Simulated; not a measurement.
Crystal: CuS.

```xyz
2
Lattice="3.4355 0.0000 0.0000 -1.7178 2.9753 0.0000 0.0000 0.0000 3.3529" Properties=species:S:1:pos:R:3 pbc="T T T"
Cu    0.0000    0.0000    0.0000
S     1.7178    0.9918    1.6765
```

Measurements of this composition are mostly on another form, of space group No. 194.

Base run:

| Item | Value |
| --- | --- |
| Program | unnamed code |
| Functional | r2SCAN |
| Potentials or basis | built-in PAW |
| Cutoff | 500 eV (not typed: the program's choice for these potentials) |
| k mesh | 6 × 6 × 6 |
| Occupations | gaussian, width 0.05 eV |
| Spin | collinear spin, ferromagnetic start |
| Starting moments | [0.6, 0.0] μB |
| Hubbard terms | Cu d U = 5 eV |

Its results: band gap on the k mesh none (metal or under the smearing width); pressure -9.3 GPa; net moment 0.25 μB per cell; site moments Cu +0.06; S +0.16 μB.

Problem. The run is repeated on the same cell with these changes: hubbard terms from Cu d U = 5 eV to Cu d U = 7 eV. What comes out?

Solution. Band gap on the k mesh none (metal or under the smearing width); pressure -8.4 GPa; net moment 0.26 μB per cell; site moments Cu +0.05; S +0.18 μB.

Caveats: the magnetic or orbital state may not be the lowest; the PAW data sets come from PBE, with cores solved anew for the run's functional, which leaves a small shift of forces and pressure.

Of two timed runs behind this (r2SCAN+U single point; inputs of 2 atoms), the shorter needed 10 s of wall time and the longer 14 s, on 2 threads of Arm Neoverse V1. Launch command: `dft run input.yaml --threads 2 --pin off --max-ram 5632MiB --backend cpu --events-out ev --progress --plain --runs-dir out`. The hosts were shared with other jobs. The program was a development build.
